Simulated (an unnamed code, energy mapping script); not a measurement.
# VAs in the zinc-blende structure: energy mapping under PBE+U with a computed U, part 2 of 3

Wanted: the magnetic order of VAs in the zinc-blende structure, its couplings and an estimate of its ordering temperature, by PBE+U with a computed U.

PBE with U on V d by linear response, ortho-atomic projectors; plane waves, U on orthogonalised atomic orbitals unless named otherwise, collinear spin, no spin–orbit coupling.

So far. Step 4 (Run 1 (parallel; cell A, 4 atoms)): The run ends ferromagnetic.

## Step 5: Run 2 (compensated +−; cell A, 4 atoms)

Level of this step: PBE with U = 4.73 eV on V d, ortho-atomic projectors (unnamed code).

This order reverses 6 of the 12 neighbours at 4.14 Å and 6 of the 6 neighbours at 5.85 Å, counted for an average magnetic atom.

Input file input.yaml:

```yaml
crystal:
  lattice:
    - [0.0, -2.925715122, -2.925715122]
    - [-2.925715122, 0.0, -2.925715122]
    - [2.925715122, 2.925715122, -5.851430244]
  atoms:
    - { symbol: V, position: [0.5, 0.5, 0.5], spin: 1.5 }
    - { symbol: V, position: [0.0, 0.0, 0.0], spin: -1.5 }
    - { symbol: As, position: [0.125, 0.125, 0.625] }
    - { symbol: As, position: [0.625, 0.625, 0.125] }
magnetization:
  spin_polarized: true
kpoints:
  mp_grid: { grid: [11, 11, 11] }
hamiltonian:
  xc: pbe
  hubbard:
    sites:
      - { species: V, l: d, u_eff: 4.73 }
      - { site: 0, l: d, u_eff: 4.73, starting_ns: [{ spin: up, occupation_matrix: v1_major }, { spin: down, occupation_matrix: v1_minor }] }
      - { site: 1, l: d, u_eff: 4.73, starting_ns: [{ spin: up, occupation_matrix: v1_minor }, { spin: down, occupation_matrix: v1_major }] }
    projectors: ortho-atomic
    occupation_matrices:
      v1_major:
        matrix:
          - [0.979, 0.0, 0.0, 0.0, 0.0]
          - [0.0, 0.347, 0.0, 0.0, 0.0]
          - [0.0, 0.0, 0.347, 0.0, 0.0]
          - [0.0, 0.0, 0.0, 0.979, 0.0]
          - [0.0, 0.0, 0.0, 0.0, 0.347]
      v1_minor:
        matrix:
          - [0.038, 0.0, 0.0, 0.0, 0.0]
          - [0.0, 0.128, 0.0, 0.0, 0.0]
          - [0.0, 0.0, 0.128, 0.0, 0.0]
          - [0.0, 0.0, 0.0, 0.038, 0.0]
          - [0.0, 0.0, 0.0, 0.0, 0.128]
scf:
  occupations: { method: fermi_dirac, width: 0.1 }
output:
  eigenvalues: true
```

On the command line:

```console
dft run input.yaml --threads 4 --pin off --max-ram 8192MiB --backend cpu --events-out ev --progress --plain --runs-dir out
```

Numbers of over 12 decimals in the logs are rounded to 6 here.

The program printed:

```text
[...]
Crystal: 4 atoms, lattice volume = 100.174 Å³
Basis set: ecut = 420 eV, 1919 PW (Γ)
Bands: 36, of which v1, the nominal top of the filled ones, is band 28 counted from 1 (27 counted from 0)
Symmetry: 6 space group operations
[...]
k-points: 146 of 1331 (time reversal used)
[...]
Starting moments: Σ|m| = 3 μB on 2 of 4 sites
[...]
SCF iter   1: F=—  HF=-15529.366817 eV  |F-HF|=—  |Δ(HF+E_count)|=         —  Δρ=4.22e-2 (↑4.22e-2 ↓4.22e-2)  dr2=3.31e0  dr2_m=9.37e-1  M=0.000 μB ∫|m|=4.722 μB  β_m=1.00  ethr=3.10e-3  ⟨swp⟩=5.8  Hψ=18003  notcnv=0
[...]
SCF iter  27: F=-15530.025188 eV  HF=-15530.025188 eV  |F-HF|=4.13e-9  |Δ(HF+E_count)|=   1.75e-8  Δρ=1.35e-6 (↑1.35e-6 ↓1.35e-6)  dr2=1.95e-9  dr2_m=1.01e-9  M=0.000 μB ∫|m|=5.778 μB  ethr=3.45e-11  ⟨swp⟩=1.0  Hψ=15091  notcnv=0
SCF 1 converged in 27 iterations: F = -15530.025188 eV  dr2 = 1.95e-9
[...]
SCF converged after 27 iterations
an eigenvalue changed by more than its tolerance at an iteration that met the thresholds in force, so the SCF went on 1 time: the last check found none over its tolerance
Magnetization: 0.0000 μB (28.0000 up, 28.0000 down)
Absolute magnetization: 5.7759 μB (∫|ρ↑−ρ↓|, with the PAW one-centre terms)
[...]
Per-site moments (μB) at R_I (Å): [(2.298467, 1.045169), (-2.298467, 1.045169), (-0.088783, 1.045169), (0.088783, 1.045169)]
Free energy (F): -15530.025188 eV
[...]
Internal energy: -15530.009564 eV  (E = F + TS)
E sigma→0 (E₀):  -15530.017376 eV
Entropy (-TS):   -0.015624 eV (-3.906 meV/atom)
Fermi energy:    7.427907 eV
[...]
--- Specified on-site occupations, and those of the state reported ---
  electrons in the specified blocks: 6.9180 specified, 6.9745 found
[...]
--- Band table (eV; the first three rows and the last of 292) ---
  k-point 0 ↑: bands = [... 24 lower, 6.2872, 6.2872, 7.1052, 7.1052, 8.9616, 10.6497, 10.6497, 10.7791, ... 4 higher]
  k-point 1 ↑: bands = [... 24 lower, 6.2907, 6.2907, 7.0971, 7.0971, 8.9200, 10.6539, 10.6539, 10.8645, ... 4 higher]
  k-point 2 ↑: bands = [... 24 lower, 6.3003, 6.3003, 7.0752, 7.0752, 8.8243, 10.6647, 10.6647, 11.0828, ... 4 higher]
  k-point 145 ↓: bands = [... 24 lower, 5.5471, 5.9013, 6.3240, 7.0709, 7.8645, 8.4020, 9.1198, 10.1788, ... 4 higher]
Occupation matrices written to <dir>
```

The job ended after 34 s (4 threads of Arm Neoverse V2, shared host; peak memory 0.98 GiB).

Spin moment in the sphere by atom:

```
atom  spin moment in the sphere (μB)
  V1                            2.30
  V2                           -2.30
 As3                           -0.09
 As4                            0.09
```

The run ends antiferromagnetic, 10.41 meV a magnetic atom below the parallel order of its cell, a difference that unlike orbital or electronic states can set, not exchange alone (energies taken at zero occupation width, not the printed F).

## Step 6: Run 3 (parallel; cell B, 4 atoms)

The parallel order again, as the reference for this cell.

This run holds the same structure in another cell (c 7.167 → 5.851 Å, α 73.2 → 90.0°, β 73.2 → 90.0°, γ 60.0 → 90.0°).

Input file input.yaml:

```yaml
crystal:
  lattice:
    - [0.0, -2.925715122, -2.925715122]
    - [0.0, 2.925715122, -2.925715122]
    - [5.851430244, 0.0, 0.0]
  atoms:
    - { symbol: V, position: [0.5, 0.5, 0.5], spin: 1.5 }
    - { symbol: V, position: [0.0, 0.0, 0.0], spin: 1.5 }
    - { symbol: As, position: [0.0, 0.5, 0.75] }
    - { symbol: As, position: [0.5, 0.0, 0.25] }
magnetization:
  spin_polarized: true
kpoints:
  mp_grid: { grid: [9, 9, 7] }
hamiltonian:
  xc: pbe
  hubbard:
    sites:
      - { species: V, l: d, u_eff: 4.73 }
      - { site: 0, l: d, u_eff: 4.73, starting_ns: [{ spin: up, occupation_matrix: v1_major }, { spin: down, occupation_matrix: v1_minor }] }
      - { site: 1, l: d, u_eff: 4.73, starting_ns: [{ spin: up, occupation_matrix: v1_major }, { spin: down, occupation_matrix: v1_minor }] }
    projectors: ortho-atomic
    occupation_matrices:
      v1_major:
        matrix:
          - [0.979, 0.0, 0.0, 0.0, 0.0]
          - [0.0, 0.347, 0.0, 0.0, 0.0]
          - [0.0, 0.0, 0.347, 0.0, 0.0]
          - [0.0, 0.0, 0.0, 0.979, 0.0]
          - [0.0, 0.0, 0.0, 0.0, 0.347]
      v1_minor:
        matrix:
          - [0.038, 0.0, 0.0, 0.0, 0.0]
          - [0.0, 0.128, 0.0, 0.0, 0.0]
          - [0.0, 0.0, 0.128, 0.0, 0.0]
          - [0.0, 0.0, 0.0, 0.038, 0.0]
          - [0.0, 0.0, 0.0, 0.0, 0.128]
scf:
  occupations: { method: fermi_dirac, width: 0.1 }
output:
  eigenvalues: true
```

The program printed:

```text
[...]
Crystal: 4 atoms, lattice volume = 100.174 Å³
Basis set: ecut = 420 eV, 1923 PW (Γ)
Bands: 36, of which v1, the nominal top of the filled ones, is band 28 counted from 1 (27 counted from 0)
Symmetry: 16 space group operations
[...]
k-points: 60 of 567 (time reversal used)
[...]
Starting moments: Σ|m| = 3 μB on 2 of 4 sites
[...]
k-point 0 ↑: bands = [... 24 lower, 5.7847, 5.7858, 5.7858, 5.9726, 6.3068, 6.3068, 7.4304, 8.6721, ... 4 higher]
  k-point 1 ↑: bands = [... 24 lower, 5.7017, 5.8003, 5.8003, 5.8034, 6.2606, 6.2606, 7.7679, 8.8015, ... 4 higher]
  k-point 2 ↑: bands = [... 24 lower, 5.5257, 5.5485, 5.8449, 5.8449, 6.1508, 6.1508, 8.4920, 9.1562, ... 4 higher]
  k-point 59 ↓: bands = [... 24 lower, 6.2863, 6.3364, 9.4164, 9.4285, 10.4041, 10.4160, 10.8953, 10.9170, ... 4 higher]
Occupation matrices written to <dir>
[key lines of the parts left out:]
SCF converged after 16 iterations
Magnetization: 4.0350 μB (30.0175 up, 25.9825 down)
Free energy (F): -15530.005890 eV
Fermi energy:    7.205060 eV
```

Wall time 18 s (4 threads); peak memory 0.64 GiB.

The run ends ferromagnetic. For each magnetic atom its energy differs from the parallel run of the first cell by -0.01 meV, an error that one common reference would have brought in.

## Step 7: Order 4: compensated +−, cell B of 4 atoms

This order reverses 8 of the 12 neighbours at 4.14 Å and 0 of the 6 neighbours at 5.85 Å, counted for an average magnetic atom.

Edit input.yaml of step 6 so:

```diff
@@ -7,3 +7,3 @@
     - { symbol: V, position: [0.5, 0.5, 0.5], spin: 1.5 }
-    - { symbol: V, position: [0.0, 0.0, 0.0], spin: 1.5 }
+    - { symbol: V, position: [0.0, 0.0, 0.0], spin: -1.5 }
     - { symbol: As, position: [0.0, 0.5, 0.75] }
@@ -20,3 +20,3 @@
       - { site: 0, l: d, u_eff: 4.73, starting_ns: [{ spin: up, occupation_matrix: v1_major }, { spin: down, occupation_matrix: v1_minor }] }
-      - { site: 1, l: d, u_eff: 4.73, starting_ns: [{ spin: up, occupation_matrix: v1_major }, { spin: down, occupation_matrix: v1_minor }] }
+      - { site: 1, l: d, u_eff: 4.73, starting_ns: [{ spin: up, occupation_matrix: v1_minor }, { spin: down, occupation_matrix: v1_major }] }
     projectors: ortho-atomic
```

The program printed:

```text
[...]
Crystal: 4 atoms, lattice volume = 100.174 Å³
Basis set: ecut = 420 eV, 1923 PW (Γ)
Bands: 36, of which v1, the nominal top of the filled ones, is band 28 counted from 1 (27 counted from 0)
Symmetry: 8 space group operations
[...]
k-points: 60 of 567 (time reversal used)
[...]
Starting moments: Σ|m| = 3 μB on 2 of 4 sites
[...]
k-point 0 ↑: bands = [... 24 lower, 6.0422, 6.0422, 6.6274, 6.6274, 8.3759, 9.7170, 9.7170, 10.7798, ... 4 higher]
  k-point 1 ↑: bands = [... 24 lower, 6.0309, 6.0309, 6.6354, 6.6354, 8.4367, 9.7755, 9.7755, 10.9092, ... 4 higher]
  k-point 2 ↑: bands = [... 24 lower, 6.0070, 6.0070, 6.6520, 6.6520, 8.6359, 9.9272, 9.9272, 11.1877, ... 4 higher]
  k-point 59 ↓: bands = [... 24 lower, 5.3829, 6.1968, 6.2580, 7.0037, 7.8088, 8.0038, 8.0629, 10.5029, ... 4 higher]
Occupation matrices written to <dir>
[key lines of the parts left out:]
SCF converged after 21 iterations
Magnetization: 0.0000 μB (28.0000 up, 28.0000 down)
Free energy (F): -15529.956907 eV
Fermi energy:    7.616628 eV
```

Elapsed: 13 s, on 4 threads; peak memory 0.6 GiB.

The run ends antiferromagnetic, 23.67 meV a magnetic atom above the parallel order of its cell, a difference that unlike orbital or electronic states can set, not exchange alone (energies taken at zero occupation width, not the printed F).

## Step 8: Order 5: parallel, cell C of 6 atoms

The parallel order again, as the reference for this cell.

Input file input.yaml:

```yaml
crystal:
  lattice:
    - [0.0, 2.925715122, 2.925715122]
    - [-2.925715122, 0.0, -2.925715122]
    - [-5.851430244, -5.851430244, 5.851430244]
  atoms:
    - { symbol: V, position: [0.0, 0.0, 0.0], spin: 1.5 }
    - { symbol: V, position: [0.333333333, 0.666666667, 0.666666667], spin: 1.5 }
    - { symbol: V, position: [0.666666667, 0.333333333, 0.333333333], spin: 1.5 }
    - { symbol: As, position: [0.333333333, 0.666666667, 0.916666667] }
    - { symbol: As, position: [0.666666667, 0.333333333, 0.583333333] }
    - { symbol: As, position: [0.0, 0.0, 0.25] }
magnetization:
  spin_polarized: true
kpoints:
  mp_grid: { grid: [11, 11, 4] }
hamiltonian:
  xc: pbe
  hubbard:
    sites:
      - { species: V, l: d, u_eff: 4.73 }
      - { site: 0, l: d, u_eff: 4.73, starting_ns: [{ spin: up, occupation_matrix: v1_major }, { spin: down, occupation_matrix: v1_minor }] }
      - { site: 1, l: d, u_eff: 4.73, starting_ns: [{ spin: up, occupation_matrix: v1_major }, { spin: down, occupation_matrix: v1_minor }] }
      - { site: 2, l: d, u_eff: 4.73, starting_ns: [{ spin: up, occupation_matrix: v1_major }, { spin: down, occupation_matrix: v1_minor }] }
    projectors: ortho-atomic
    occupation_matrices:
      v1_major:
        matrix:
          - [0.979, 0.0, 0.0, 0.0, 0.0]
          - [0.0, 0.347, 0.0, 0.0, 0.0]
          - [0.0, 0.0, 0.347, 0.0, 0.0]
          - [0.0, 0.0, 0.0, 0.979, 0.0]
          - [0.0, 0.0, 0.0, 0.0, 0.347]
      v1_minor:
        matrix:
          - [0.038, 0.0, 0.0, 0.0, 0.0]
          - [0.0, 0.128, 0.0, 0.0, 0.0]
          - [0.0, 0.0, 0.128, 0.0, 0.0]
          - [0.0, 0.0, 0.0, 0.038, 0.0]
          - [0.0, 0.0, 0.0, 0.0, 0.128]
scf:
  occupations: { method: fermi_dirac, width: 0.1 }
output:
  eigenvalues: true
```

The program printed:

```text
[...]
Crystal: 6 atoms, lattice volume = 150.261 Å³
Basis set: ecut = 420 eV, 2877 PW (Γ)
Bands: 54, of which v1, the nominal top of the filled ones, is band 42 counted from 1 (41 counted from 0)
Symmetry: 18 space group operations
[...]
k-points: 58 of 484 (time reversal used)
[...]
Starting moments: Σ|m| = 4.5 μB on 3 of 6 sites
[...]
k-point 0 ↑: bands = [... 38 lower, 5.7855, 5.7855, 5.7855, 6.2747, 6.2747, 6.2747, 6.2747, 8.6774, ... 8 higher]
  k-point 1 ↑: bands = [... 38 lower, 5.6576, 5.8207, 5.8207, 6.0864, 6.0864, 6.4342, 6.4342, 8.2612, ... 8 higher]
  k-point 2 ↑: bands = [... 38 lower, 5.3273, 5.9247, 5.9247, 5.9247, 5.9247, 6.4984, 6.4984, 8.1181, ... 8 higher]
  k-point 57 ↓: bands = [... 38 lower, 6.6473, 9.5520, 9.5520, 9.8038, 10.4500, 10.4500, 10.5950, 10.9249, ... 8 higher]
Occupation matrices written to <dir>
[key lines of the parts left out:]
SCF converged after 17 iterations
Magnetization: 6.0522 μB (45.0261 up, 38.9739 down)
Free energy (F): -23295.008785 eV
Fermi energy:    7.205513 eV
```

Run time: 44 s. Hardware: 4 threads; peak memory 1 GiB; 2.8 min of CPU time.

The run ends ferromagnetic. For each magnetic atom its energy differs from the parallel run of the first cell by 0.00 meV, an error that one common reference would have brought in.

## Step 9: Order 6: uncompensated ++−, cell C of 6 atoms

This order reverses 4 of the 12 neighbours at 4.14 Å and 4 of the 6 neighbours at 5.85 Å, counted for an average magnetic atom.

Edit input.yaml of step 8 so:

```diff
@@ -8,3 +8,3 @@
     - { symbol: V, position: [0.333333333, 0.666666667, 0.666666667], spin: 1.5 }
-    - { symbol: V, position: [0.666666667, 0.333333333, 0.333333333], spin: 1.5 }
+    - { symbol: V, position: [0.666666667, 0.333333333, 0.333333333], spin: -1.5 }
     - { symbol: As, position: [0.333333333, 0.666666667, 0.916666667] }
@@ -23,3 +23,3 @@
       - { site: 1, l: d, u_eff: 4.73, starting_ns: [{ spin: up, occupation_matrix: v1_major }, { spin: down, occupation_matrix: v1_minor }] }
-      - { site: 2, l: d, u_eff: 4.73, starting_ns: [{ spin: up, occupation_matrix: v1_major }, { spin: down, occupation_matrix: v1_minor }] }
+      - { site: 2, l: d, u_eff: 4.73, starting_ns: [{ spin: up, occupation_matrix: v1_minor }, { spin: down, occupation_matrix: v1_major }] }
     projectors: ortho-atomic
```

The program printed:

```text
[...]
Crystal: 6 atoms, lattice volume = 150.261 Å³
Basis set: ecut = 420 eV, 2877 PW (Γ)
Bands: 54, of which v1, the nominal top of the filled ones, is band 42 counted from 1 (41 counted from 0)
Symmetry: 6 space group operations
[...]
k-points: 58 of 484 (time reversal used)
[...]
Starting moments: Σ|m| = 4.5 μB on 3 of 6 sites
[...]
k-point 0 ↑: bands = [... 38 lower, 5.7584, 6.5403, 6.5403, 7.0996, 7.0996, 8.2475, 10.0401, 10.3804, ... 8 higher]
  k-point 1 ↑: bands = [... 38 lower, 5.7591, 6.5295, 6.5295, 7.1127, 7.1127, 8.2533, 9.9456, 10.3614, ... 8 higher]
  k-point 2 ↑: bands = [... 38 lower, 5.7597, 6.5190, 6.5190, 7.1254, 7.1254, 8.2562, 9.8982, 10.3429, ... 8 higher]
  k-point 57 ↓: bands = [... 38 lower, 6.3457, 6.4249, 7.0925, 7.7896, 8.3509, 9.1067, 9.7458, 10.1250, ... 8 higher]
Occupation matrices written to <dir>
[key lines of the parts left out:]
SCF converged after 32 iterations
Magnetization: 2.0208 μB (43.0104 up, 40.9896 down)
Free energy (F): -23295.064526 eV
Fermi energy:    7.426897 eV
```

The job ended after 72 s (4 threads; peak memory 1.1 GiB; 4.7 min of CPU time).

The run ends ferrimagnetic, 19.19 meV a magnetic atom below the parallel order of its cell, a difference that unlike orbital or electronic states can set, not exchange alone (energies taken at zero occupation width, not the printed F).

## Step 10: Order 7: parallel, cell D of 6 atoms

A new cell needs its own zero of energy.

This run holds the same structure in another cell (c 10.135 → 9.252 Å, α 90.0 → 102.9°, β 90.0 → 102.9°, γ 120.0 → 90.0°).

Input file input.yaml:

```yaml
crystal:
  lattice:
    - [0.0, 2.925715122, 2.925715122]
    - [0.0, 2.925715122, -2.925715122]
    - [-8.777145366, -2.925715122, 0.0]
  atoms:
    - { symbol: V, position: [0.0, 0.0, 0.0], spin: 1.5 }
    - { symbol: V, position: [0.333333333, 0.333333333, 0.666666667], spin: 1.5 }
    - { symbol: V, position: [0.666666667, 0.666666667, 0.333333333], spin: 1.5 }
    - { symbol: As, position: [0.416666667, 0.916666667, 0.833333333] }
    - { symbol: As, position: [0.75, 0.25, 0.5] }
    - { symbol: As, position: [0.083333333, 0.583333333, 0.166666667] }
magnetization:
  spin_polarized: true
kpoints:
  mp_grid: { grid: [10, 10, 10] }
hamiltonian:
  xc: pbe
  hubbard:
    sites:
      - { species: V, l: d, u_eff: 4.73 }
      - { site: 0, l: d, u_eff: 4.73, starting_ns: [{ spin: up, occupation_matrix: v1_major }, { spin: down, occupation_matrix: v1_minor }] }
      - { site: 1, l: d, u_eff: 4.73, starting_ns: [{ spin: up, occupation_matrix: v1_major }, { spin: down, occupation_matrix: v1_minor }] }
      - { site: 2, l: d, u_eff: 4.73, starting_ns: [{ spin: up, occupation_matrix: v1_major }, { spin: down, occupation_matrix: v1_minor }] }
    projectors: ortho-atomic
    occupation_matrices:
      v1_major:
        matrix:
          - [0.979, 0.0, 0.0, 0.0, 0.0]
          - [0.0, 0.347, 0.0, 0.0, 0.0]
          - [0.0, 0.0, 0.347, 0.0, 0.0]
          - [0.0, 0.0, 0.0, 0.979, 0.0]
          - [0.0, 0.0, 0.0, 0.0, 0.347]
      v1_minor:
        matrix:
          - [0.038, 0.0, 0.0, 0.0, 0.0]
          - [0.0, 0.128, 0.0, 0.0, 0.0]
          - [0.0, 0.0, 0.128, 0.0, 0.0]
          - [0.0, 0.0, 0.0, 0.038, 0.0]
          - [0.0, 0.0, 0.0, 0.0, 0.128]
scf:
  occupations: { method: fermi_dirac, width: 0.1 }
output:
  eigenvalues: true
```

The program printed:

```text
[...]
Crystal: 6 atoms, lattice volume = 150.261 Å³
Basis set: ecut = 420 eV, 2945 PW (Γ)
Bands: 54, of which v1, the nominal top of the filled ones, is band 42 counted from 1 (41 counted from 0)
Symmetry: 24 space group operations
[...]
k-points: 102 of 1000 (time reversal used)
[...]
Starting moments: Σ|m| = 4.5 μB on 3 of 6 sites
[...]
k-point 0 ↑: bands = [... 38 lower, 5.7854, 5.7854, 5.7855, 6.1089, 6.1089, 6.1089, 6.1089, 8.7632, ... 8 higher]
  k-point 1 ↑: bands = [... 38 lower, 5.7662, 5.7886, 5.7886, 6.0509, 6.0509, 6.1671, 6.1671, 8.3867, ... 8 higher]
  k-point 2 ↑: bands = [... 38 lower, 5.7123, 5.7981, 5.7981, 5.9962, 5.9962, 6.2212, 6.2212, 8.0334, ... 8 higher]
  k-point 101 ↓: bands = [... 38 lower, 6.4567, 9.0956, 9.1685, 9.3765, 10.3838, 10.5255, 10.6122, 10.8238, ... 8 higher]
Occupation matrices written to <dir>
[key lines of the parts left out:]
SCF converged after 17 iterations
Magnetization: 6.0522 μB (45.0261 up, 38.9739 down)
Free energy (F): -23295.008792 eV
Fermi energy:    7.205520 eV
```

Elapsed: 86 s, on 4 threads; peak memory 1.5 GiB; 5.5 min of CPU time.

The run ends ferromagnetic. For each magnetic atom its energy differs from the parallel run of the first cell by -0.01 meV, an error that one common reference would have brought in.

## Step 11: Uncompensated ++− start in cell D (6 atoms)

Reversing part of the moments probes the couplings between the two sets.

Edit input.yaml of step 10 so:

```diff
@@ -8,3 +8,3 @@
     - { symbol: V, position: [0.333333333, 0.333333333, 0.666666667], spin: 1.5 }
-    - { symbol: V, position: [0.666666667, 0.666666667, 0.333333333], spin: 1.5 }
+    - { symbol: V, position: [0.666666667, 0.666666667, 0.333333333], spin: -1.5 }
     - { symbol: As, position: [0.416666667, 0.916666667, 0.833333333] }
@@ -23,3 +23,3 @@
       - { site: 1, l: d, u_eff: 4.73, starting_ns: [{ spin: up, occupation_matrix: v1_major }, { spin: down, occupation_matrix: v1_minor }] }
-      - { site: 2, l: d, u_eff: 4.73, starting_ns: [{ spin: up, occupation_matrix: v1_major }, { spin: down, occupation_matrix: v1_minor }] }
+      - { site: 2, l: d, u_eff: 4.73, starting_ns: [{ spin: up, occupation_matrix: v1_minor }, { spin: down, occupation_matrix: v1_major }] }
     projectors: ortho-atomic
```

The program printed:

```text
Engine: dft, aarch64-unknown-linux-gnu
Pseudopotentials: kind: paw
Pseudopotential: V, paw, valence charge 13, recommended cutoff 420 eV (normal), V.paw
Pseudopotential: As, paw, valence charge 15, recommended cutoff 420 eV (normal), As.paw
Functional definition: PBE
  parameter kappa = 0.804
  parameter beta = 0.066725
  exchange = pbe_x(kappa = kappa, mu = beta*pi^2/3)
  correlation = pbe_c(beta = beta)
Crystal: 6 atoms, lattice volume = 150.261 Å³
Basis set: ecut = 420 eV, 2945 PW (Γ)
[...]
SCF iter  56: F=—  HF=-23295.004468 eV  |F-HF|=—  |Δ(HF+E_count)|=   3.35e-3  Δρ=7.50e-4 (↑7.50e-4 ↓1.47e-4)  dr2=1.19e-3  dr2_m=2.12e-4  M=2.028 μB ∫|m|=8.508 μB  β_m=0.99  ethr=3.98e-8  ⟨swp⟩=4.8  Hψ=50598  notcnv=0
SCF iter  57: F=—  HF=-23295.006935 eV  |F-HF|=—  |Δ(HF+E_count)|=   2.47e-3  Δρ=1.29e-3 (↑1.29e-3 ↓2.69e-4)  dr2=4.32e-3  dr2_m=6.08e-4  M=2.044 μB ∫|m|=8.525 μB  β_m=0.35  ethr=3.98e-8  ⟨swp⟩=4.8  Hψ=47487  notcnv=0  recentre
Error: SIGTERM received: cancelled by the caller after 57 completed SCF iterations
```

The job ended after 5.3 min (4 threads; peak memory 1.5 GiB).

The run was stopped unfinished when the time set aside for it ran out, so what it printed is not taken as a result.

[end of part 2 of 3]

[Logs and program files are shortened in this print: banners, set-up blocks, solver, clock and traceback lines can be left out without a mark of their own.]

[Logs are printed without paths, hosts, clocks, repeated set-up lines and the standing remarks that a program may print on its own settings, such as how far it seeks lower states.]

[Hosts, paths, dates, database ids (printed as entryN), source tags and the programs' standing remarks are cut or masked in the printed files.]

[Where a cell is said to come from a database of computed structures, the database is the Materials Project.]
